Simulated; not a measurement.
# Structure search for BeB

Computed with DFT PBE, scalar-relativistic, plane waves, PAW. Settings: cutoff 420 eV, Γ-centred meshes spaced at most about 0.3 Å⁻¹, and about 0.25 Å⁻¹ or finer for metals (2π included), Gaussian smearing. No spin polarisation.

Formation energies are uncorrected and refer to the elements' standard structures at the same level.

Temperature and zero-point effects are left out. The comparison covers the computed candidates alone. Weakly bound directions are ill-defined at this level, which has no dispersion term (P6/mmm), and this can change margins and order among such cells.

Invented guesses were relaxed alike, and ends that match in structure were merged. ΔE counts from the first row. Coordination counts B atoms around Be (those within 1.25 times the shortest such distance or 1.15 times the sum of covalent radii; the shortest distance is added where it is long for a bond). The ends were matched against large subsets of the Crystallography Open Database and the Materials Project, so a missing match doesn't prove that a structure is unreported.

```json
{"#": "1", "reached from": "a relaxed cell, shaken at random and relaxed again", "type and space group": "P-6m2 (No. 187)", "atoms": "2", "Å³/atom": "7.7", "coordination": "Be 6", "ΔE (meV/atom)": "0", "gap on mesh (eV)": "0.00", "in databases": "no match"}
{"#": "2", "reached from": "close-packed layers stacked ABABAC", "type and space group": "P-6m2 (No. 187)", "atoms": "6", "Å³/atom": "7.1", "coordination": "Be 6", "ΔE (meV/atom)": "471", "gap on mesh (eV)": "0.00", "in databases": "no match"}
{"#": "3", "reached from": "MnNi type (Pm-3m)", "type and space group": "caesium chloride, Pm-3m (No. 221)", "atoms": "2", "Å³/atom": "6.9", "coordination": "Be 8", "ΔE (meV/atom)": "533", "gap on mesh (eV)": "0.00", "in databases": "no match"}
{"#": "4", "reached from": "random cell", "type and space group": "P6/mmm (No. 191)", "atoms": "2", "Å³/atom": "8.4", "coordination": "Be 2 from 2.5 Å", "ΔE (meV/atom)": "894", "gap on mesh (eV)": "0.00", "in databases": "no match"}
```

The lowest: Space group P-6m2 (No. 187), hexagonal, a = 3.118 Å, c = 1.828 Å. Be is surrounded by 2 Be at 1.83 Å and 6 B at 2.02 Å; B is surrounded by 2 B at 1.83 Å and 6 Be at 2.02 Å. Its energy over the elements is +0.17 eV/atom. It can't be a ground state, since the elements alone are lower. An observed structure of this formula, if there is one, may be missing.

```yaml
crystal:
  lattice:
    - [3.11844, 0.00000, 0.00000]
    - [-1.55922, 2.70065, 0.00000]
    - [0.00000, 0.00000, 1.82779]
  atoms:
    - { symbol: Be, position: [0.00000, 0.00000, 0.50000] }
    - { symbol: B, position: [0.33333, 0.66667, 0.00000] }
```

The second: Space group P-6m2 (No. 187), hexagonal, a = 2.274 Å, c = 9.469 Å. Be on a site of symmetry 3m is surrounded by 6 B at 2.05–2.06 Å and 6 Be at 2.27 Å; Be on a site of symmetry -6m2 has 6 B at 2.05 Å and 6 Be at 2.27 Å; B on a site of symmetry 3m is surrounded by 6 Be at 2.05–2.06 Å and 6 B at 2.27 Å; around B on a site of symmetry -6m2 lie 6 Be at 2.05 Å and 6 B at 2.27 Å. Counting B atoms around Be, the first and the second both have Be 6. The first holds B–B chains (shortest 1.83 Å); in the second the shortest B–B distance is 2.27 Å. Shaken at random and relaxed again, row 2 falls into row 1, 0.47 eV/atom lower, so it is a saddle point or a shallow minimum. Cells without such a test can be saddle points.

```yaml
crystal:
  lattice:
    - [2.27359, 0.00000, 0.00000]
    - [-1.13679, 1.96899, 0.00000]
    - [0.00000, 0.00000, 9.46931]
  atoms:
    - { symbol: Be, position: [0.00000, 0.00000, 0.66578] }
    - { symbol: Be, position: [0.00000, 0.00000, 0.00000] }
    - { symbol: Be, position: [0.00000, 0.00000, 0.33422] }
    - { symbol: B, position: [0.33333, 0.66667, 0.83404] }
    - { symbol: B, position: [0.33333, 0.66667, 0.16596] }
    - { symbol: B, position: [0.66667, 0.33333, 0.50000] }
```

Some candidate types were left out of the draw beforehand, so a known form may be missing.
